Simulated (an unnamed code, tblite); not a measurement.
Li2ICl: GFN2-xTB, run from Python

These are simulated results from tblite 0.8.0, not measurements. The cell was built from a prototype and was relaxed with r2SCAN in plane waves (unnamed code). It may be hypothetical. All runs are without spin polarisation.

The symmetry is P4/mmm (No. 123, tetragonal); conventional cell a = 4.019 Å, c = 5.575 Å, 22.52 Å³ an atom. Around Cl lie 6 Li at 2.79–2.84 Å; around Li lie 2 Cl at 2.79 Å and 4 I at 2.84 Å; around I lie 6 Li at 2.79–2.84 Å; around Li lie 2 I at 2.79 Å and 4 Cl at 2.84 Å.

tblite solves periodic systems at the zone centre alone, so the script builds a cluster of 3×3×2 conventional cells (72 atoms), which folds in a coarse mesh of k points.

run.py reads:

```python
import json
from ase import Atoms
from ase.build import make_supercell
from ase.units import Bohr, GPa, Hartree
from tblite.interface import Calculator

atoms = Atoms(['Cl', 'Li', 'I', 'Li'],
              cell=[[4.019487, 0.0, 0.0], [0.0, 4.019487, 0.0], [0.0, 0.0, 5.574516]],
              scaled_positions=[[0.0, -0.0, 0.0], [0.0, -0.0, 0.5], [0.5, 0.5, 0.5], [0.5, 0.5, 0.0]],
              pbc=True)
cluster = make_supercell(atoms, [[3, 0, 0], [0, 3, 0], [0, 0, 2]])
calc = Calculator('GFN2-xTB', cluster.numbers, cluster.positions / Bohr, lattice=cluster.cell[:] / Bohr, periodic=cluster.pbc)
calc.set('temperature', 0.02 / Hartree)
calc.set('max-iter', 150)
res = calc.singlepoint()
levels = res.get('orbital-energies') * Hartree
nv = round(res.get('orbital-occupations').sum() / 2)
cells = len(cluster) // len(atoms)
out = {'energy_per_cell': res.get('energy') * Hartree / cells, 'homo': levels[nv - 1], 'lumo': levels[nv],
       'stress': (-res.get('virial') * Hartree / cluster.get_volume() / GPa).tolist(), 'charges': res.get('charges')[:len(atoms)].tolist(), 'electrons': 2 * nv / cells}
json.dump(out, open('results.json', 'w'))
for key, value in out.items():
    print(key, value)
```

Command: `python run.py`.

Output:

```
------------------------------------------------------------
  cycle        total energy    energy error   density error
------------------------------------------------------------
      1     -162.2067791575  -1.6258352E+02   4.6436162E-01
      2     -163.9376364670  -1.7308573E+00   1.4440612E-01
      3     -164.2980605983  -3.6042413E-01   6.6339831E-02
      4     -164.3083915087  -1.0330910E-02   1.6678616E-02
      5     -164.3174512379  -9.0597292E-03   6.1784813E-03
      6     -164.3174448676   6.3702228E-06   2.3220663E-03
      7     -164.3174927505  -4.7882868E-05   1.2220432E-03
      8     -164.3175445716  -5.1821101E-05   3.0314369E-04
      9     -164.3175465783  -2.0067462E-06   6.7455370E-05
     10     -164.3175466314  -5.3019448E-08   1.0078552E-05
------------------------------------------------------------

energy_per_cell -248.40601066462003
homo -12.841977158225655
lumo -8.02860756264373
stress [[3.9661186769751153, 3.6857152496653066e-06, -1.0643846513033594e-05], [3.6857152497612055e-06, 3.9661186769751167, -1.0643846511125866e-05], [-1.0643846513063335e-05, -1.064384651113483e-05, 2.3545478834401847]]
charges [-0.5136787649698924, 0.3902986593508305, -0.3134649166352982, 0.43685983853047183]
electrons 16.0
```

The cycle table is in hartree for the whole cluster, and the lines after it are in eV (the energy for one cell). The printed stress is in GPa and positive in compression, and the pressure is its mean diagonal.

GFN2-xTB gives a gap of 4.81 eV. On the same cell, plane-wave PBE (unnamed code, 6×6×6 k points and the special points) gives a gap of 4.64 eV and r2SCAN a gap of 5.29 eV; on shared hosts these took about 11 and 25 core-seconds on the 4-atom cell. Spin-orbit coupling, left out in all these runs, can cut or reorder the gap by tenths of an eV, up to about 1 eV with Pb or Bi. xTB was fitted to molecules, so gaps, charges and pressures of solids can be far off, and the gap also depends on the size of the cluster.

The same script was run on cells scaled at fixed shape and fractional coordinates:

| volume (Å³/atom) | energy (meV/atom) | pressure (GPa, positive in compression) | gap (eV) |
| --- | --- | --- | --- |
| 19.81 | 109.1 | 10.24 | 4.88 |
| 21.16 | 40.3 | 6.28 | 4.88 |
| 22.52 | 0.0 | 3.43 | 4.81 |
| 23.87 | -19.8 | 1.36 | 4.70 |
| 25.22 | -32.4 | 4.50 | 4.53 |

The minimum lies beyond the largest of these volumes.

xTB was fitted mostly to molecules, and a small cluster samples few k points, so gaps, pressures and kinks along a curve can be far from a solid's.

Spin-orbit coupling is left out, which matters wherever the heavy atoms make up the band edges.
